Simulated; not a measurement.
The elements of this relaxed trial crystal are hidden behind letters.

```
lattice vectors (Å)
   3.7564    0.0000    0.0000
   0.0000    3.9155    0.0000
   0.0000    0.0000    7.8447
fractional positions
X 0.0000 0.0000 0.5000
X 0.0000 0.0000 0.0000
X 0.5000 0.5000 0.0000
X 0.0000 0.5000 0.7404
X 0.0000 0.5000 0.2596
Z 0.5000 0.0000 0.7462
Z 0.5000 0.0000 0.2538
Z 0.5000 0.5000 0.5000
```

Level of theory: DFT PBE, scalar-relativistic, plane waves, PAW. Cutoff 420 eV, Γ-centred 8×8×4 mesh (8-atom cell), Gaussian smearing of 0.10 eV, no spin polarisation.

```
Space group                              : Pmmm (No. 47)
Conventional cell                        : a = 3.756 Å, b = 3.916 Å, c = 7.845 Å
Volume per atom                          : 14.42 Å³
Density                                  : 4.69 g/cm³
Formation energy                         : −0.08 eV/atom
Gap on the 8×8×4 mesh of the 8-atom cell : 0 eV (a metal)
```

Energies are uncorrected and count from the elements' standard states at the same level.

**Question.** X is a p-block element of period 3 and Z is a d-block element of period 4. Which elements are they?

**Answer.** X = Al, Z = Cu, so the formula is Al5Cu3. Density times volume gives a mean mass of 4.69 × 14.42/1.6605 = 40.7 u per atom, and this set has 40.7 u. Al on a site of symmetry mmm has 8 Cu at 2.69–2.71 Å and 4 Al at 2.72 Å; around Al on a second site of symmetry mmm lie 8 Al at 2.71–2.82 Å and 4 Cu at 2.74 Å; Cu on a site of symmetry mm2 is surrounded by 10 Al at 2.69–2.79 Å and 2 Cu at 2.75 Å; 3 more sites not described. Other sets within the hints have nearly the same mass, so mass alone doesn't settle it; this one was computed.

A structure relaxed within its symmetry needn't be a true minimum. Another cell of the same search, in R-3m, lies 113 meV/atom lower, so this cell isn't the stable form at this level.

Timing: 3 of the runs behind this (PBE cell relaxation; inputs of 8 atoms) took 33 s to 4.4 min of wall time each, on one thread of Arm Neoverse V2. Launch command: `dft run input.yaml --threads 1 --pin off --max-ram 2560MiB --backend cpu --events-out ev --progress --plain --runs-dir out`. The hosts were shared, and the program was a development build.
